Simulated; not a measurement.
Method: DFT PBE, scalar-relativistic, plane waves, PAW. Settings: cutoff 420 eV, Γ-centred meshes spaced at most about 0.3 Å⁻¹, and about 0.25 Å⁻¹ or finer for metals (2π included), Gaussian smearing. No spin polarisation.

Each guess is relaxed in cell and atoms at zero pressure, on a coarse mesh first where it starts far from rest and then on a converged one. The steps can't lower the symmetry of the start, but it can rise. Energies are static (0 K, no zero-point motion).

Two unrelaxed guesses for SnTe3As:

A.

```cif
data_structure
_symmetry_space_group_name_H-M 'P6_3/mmc'
_symmetry_Int_Tables_number 194
_cell_length_a 7.3066
_cell_length_b 7.3066
_cell_length_c 6.4965
_cell_angle_alpha 90.000
_cell_angle_beta 90.000
_cell_angle_gamma 120.000
_cell_volume 300.36
loop_
_atom_site_label
_atom_site_type_symbol
_atom_site_symmetry_multiplicity
_atom_site_Wyckoff_symbol
_atom_site_fract_x
_atom_site_fract_y
_atom_site_fract_z
_atom_site_occupancy
Sn1 Sn 2 d 0.66667 0.33333 0.25000 1
Te1 Te 6 h 0.32533 0.16267 0.75000 1
As1 As 2 a 0.00000 0.00000 0.50000 1
```

B.

```cif
data_structure
_symmetry_space_group_name_H-M 'P4/mmm'
_symmetry_Int_Tables_number 123
_cell_length_a 5.5568
_cell_length_b 5.5568
_cell_length_c 5.9869
_cell_angle_alpha 90.000
_cell_angle_beta 90.000
_cell_angle_gamma 90.000
_cell_volume 184.87
loop_
_atom_site_label
_atom_site_type_symbol
_atom_site_symmetry_multiplicity
_atom_site_Wyckoff_symbol
_atom_site_fract_x
_atom_site_fract_y
_atom_site_fract_z
_atom_site_occupancy
Sn1 Sn 1 b 0.00000 0.00000 0.50000 1
Te1 Te 1 d 0.50000 0.50000 0.50000 1
Te2 Te 2 e 0.00000 0.50000 0.50000 1
As1 As 1 a 0.00000 0.00000 0.00000 1
```

Problem. Which guess leads to the lower structure, and by how much?

Solution. A ends lower, by 242 meV/atom. A: P6_3/mmc at 30.0 Å³/atom → P6_3/mmc at 30.6 Å³/atom; B: P4/mmm at 37.0 Å³/atom → P4/mmm at 39.6 Å³/atom. Counting Sn or Te atoms around As (for each partner element, those within 1.25 times its shortest distance or 1.15 times the sum of covalent radii, where it is the nearest in units of that sum or under 1.3), the end of A has As 6 and the end of B has As 2. End of A. Conventional cell: a = 7.296 Å, c = 6.634 Å. Around Sn lie 12 Te at 3.65–3.84 Å; Te is surrounded by 2 As at 2.82 Å, 2 Te at 3.36 Å and 4 Sn at 3.65–3.84 Å; As has 6 Te at 2.82 Å and 2 As at 3.32 Å. End of B. Conventional cell: a = 6.082 Å, c = 5.350 Å. Around Sn lie 2 As at 2.67 Å and 4 Te at 3.04 Å; Te on a site of symmetry 4/mmm has 4 Te at 3.04 Å; around As lie 2 Sn at 2.67 Å; 1 more site not described.

Ends held by symmetry can be saddle points. Neither end is the lowest form computed: that has space group P4mm (No. 99) and lies 50 meV/atom below the better end. Even the lowest of the cells shown lies +0.17 eV/atom against the elements. Spin–orbit coupling, which can matter for Te, is left out. In P4/mmm an odd number of electrons in the primitive cell allows no gap without spin; a larger cell or a magnetic state could open one. Some types were kept out of the candidates beforehand, so the set may lack a known form.
